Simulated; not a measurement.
The calculation used DFT PBE, scalar-relativistic, plane waves, PAW. All cells share a 420 eV cutoff and Γ-centred k meshes spaced about 0.3 Å⁻¹ or finer (0.25 for metals, 2π included). No spin polarisation.

This relaxed MgRe cell comes from a structure search over trial cells.

```cif
data_structure
_symmetry_space_group_name_H-M 'Fd-3m:1'
_symmetry_Int_Tables_number 227
_cell_length_a 6.2953
_cell_length_b 6.2953
_cell_length_c 6.2953
_cell_angle_alpha 90.000
_cell_angle_beta 90.000
_cell_angle_gamma 90.000
_cell_volume 249.49
loop_
_atom_site_label
_atom_site_type_symbol
_atom_site_symmetry_multiplicity
_atom_site_Wyckoff_symbol
_atom_site_fract_x
_atom_site_fract_y
_atom_site_fract_z
_atom_site_occupancy
Mg1 Mg 8 a 0.25000 0.25000 0.25000 1
Re1 Re 8 b 0.00000 0.00000 0.50000 1
```

Q: Is it a true minimum?

A: As far as tested, yes. The phonons on a 2×2×2 q mesh of the computed 4-atom cell show no imaginary mode. (Phonon run: 10×10×10 k mesh, Gaussian smearing of 0.10 eV.) After random moves of the atoms it relaxes back. The optical modes at Γ run from 104 to 364 cm⁻¹, and the highest mode on the mesh lies at 377 cm⁻¹. The cell is of the NaTl (B32) type. Mg is surrounded by 4 Mg at 2.73 Å, 4 Re at 2.73 Å and 6 Re at 3.15 Å; around Re lie 4 Mg at 2.73 Å, 4 Re at 2.73 Å and 6 Mg at 3.15 Å. The phonon run warned that its eigensolver hadn't fully converged.

These runs have no spin–orbit coupling, which can matter for Re. Phonons of metals hang on the k mesh and the smearing.

Wall time of the runs, where recorded: PBE cell relaxation (4 atoms), 49 s on one thread; PBE phonon run, 4.9 min on 3 threads. They ran on Intel Xeon at 2.5 GHz (Skylake/Cascade Lake). Launch command of the longer: `dft run input.yaml --threads 3 --pin off --max-ram 7680MiB --backend cpu --events-out ev --progress --plain --runs-dir out`. The times give a sense of scale, and aren't a controlled comparison. The hosts were shared with other jobs. The program was a development build.
